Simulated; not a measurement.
Start of a relaxation of BP:

```
B P
1.0
     5.26405    0.00000    0.00000
    -2.63202    4.55880    0.00000
     0.00000    0.00000    8.93339
B P
6 6
Direct
  0.80000 0.40000 0.08333
  0.60000 0.40000 0.41667
  0.40000 0.80000 0.25000
  0.60000 0.20000 0.75000
  0.20000 0.60000 0.58333
  0.40000 0.60000 0.91667
  0.60000 0.20000 0.25000
  0.20000 0.60000 0.08333
  0.40000 0.60000 0.41667
  0.80000 0.40000 0.58333
  0.60000 0.40000 0.91667
  0.40000 0.80000 0.75000
```

Method: DFT PBE, scalar-relativistic, plane waves, PAW. Cutoff 420 eV, Gaussian smearing, Γ-centred meshes. Cell and atoms relax first on a coarse mesh and then on a finer one. In between, the cell is made exact in the group found at 0.06 Å. In metals the finer mesh still leaves noise of several meV/atom or more. The steps can't lower the symmetry of their start. No spin polarisation.

A guess keeps its type if space group and coordination stay and the shape of the cell changes little (axis ratios within about 15 %, angles within 6°); the volume may change.

**Question.** Will the relaxed cell still be of the starting type?

**Answer.** It keeps its type. The symmetry stays P6_122 (No. 178). The volume per atom grows by 0.7 %, from 17.9 to 18.0 Å³. The shortest distance goes from 1.82 Å (B–P) to 1.83 Å (B–P). The ratio c/a of the conventional cell changes by a factor of 1.13. Counting neighbours within 15 % of an atom's shortest distance, the start has B 3, P 3 and the end B 3, P 3.

The last run used a 12×12×4 mesh (in the run's order of axes) for its 12-atom cell and Gaussian smearing of 0.10 eV. Symmetry constrained the relaxation, so the result can be a saddle point. Another cell of BP relaxed alike, in P3_121, lies 0.57 eV/atom lower, so this cell isn't the stable form at this level.

Wall time of the runs with 12 atoms in the input, where recorded: PBE single point, 14 s; PBE cell relaxation (4 runs), 97 s to 5.2 min each. They ran on one thread of Arm Neoverse N1. Launch command: `dft run input.yaml --threads 1 --pin off --max-ram 2560MiB --backend cpu --events-out ev --progress --plain --runs-dir out`. This isn't a like-for-like benchmark. The hosts were shared with other jobs. The program was a development build.
